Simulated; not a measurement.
A trial cell of HoTe3, before relaxation:

```xyz
4
Lattice="5.0197 0.0000 0.0000 0.0000 5.0197 0.0000 0.0000 0.0000 5.0197" Properties=species:S:1:pos:R:3 pbc="T T T"
Ho    0.0000    0.0000    0.0000
Te    2.5098    2.5098    0.0000
Te    2.5098    0.0000    2.5098
Te    0.0000    2.5098    2.5098
```

All numbers below come from DFT PBE, scalar-relativistic, plane waves, PAW, and for the lanthanide a 4f-in-core norm-conserving potential. Cutoff 690 eV, Gaussian smearing, Γ-centred meshes. Cell and atoms relax first on a coarse mesh and then on a finer one. In between, the cell is made exact in the group found at 0.06 Å. In metals the finer mesh still leaves noise of several meV/atom or more. The steps can't lower the symmetry of their start. No spin polarisation.

A guess keeps its type if space group and coordination stay and the shape of the cell changes little (axis ratios within about 15 %, angles within 6°); the volume may change.

Question: Does it keep its structure type, or change into something else?

Answer: It keeps its type: symmetry leaves only the cell edge free. The symmetry stays Pm-3m (No. 221). The end has the Cu3Au (L1_2) type. The volume per atom shrinks by 9.4 %, from 31.6 to 28.7 Å³. The shortest distance goes from 3.55 Å (Ho–Te and Te–Te) to 3.43 Å (Ho–Te and Te–Te). Counting neighbours within 15 % of an atom's shortest distance, the start has Ho 12, Te 12 and the end Ho 12, Te 12.

The last run used a 10×10×10 mesh for its 4-atom cell and Gaussian smearing of 0.10 eV. These runs have no spin–orbit coupling, which can matter for Te. An odd number of valence electrons (the lanthanide is held trivalent, its 4f shell in the core) allows no gap without spin; another valence of the lanthanide, a larger cell or a magnetic state could open one. Symmetry constrained the relaxation, so the result can be a saddle point. Another cell of HoTe3 relaxed alike, in Im-3m, lies 195 meV/atom lower, so this cell isn't the stable form at this level.

The lanthanide is trivalent by construction, without f bands, f moments or other valences.

Wall time of the runs with 4 atoms in the input, where recorded: PBE single point, 15 s; PBE cell relaxation (3 runs), 47 s to 3.7 min each. They ran on one thread of Intel Xeon at 2.5 GHz (Skylake/Cascade Lake). Launch command: `dft run input.yaml --threads 1 --pin off --max-ram 2560MiB --backend cpu --events-out ev --progress --plain --runs-dir out`. The times give a sense of scale, and aren't a controlled comparison. The hosts were shared, and the program was a development build.
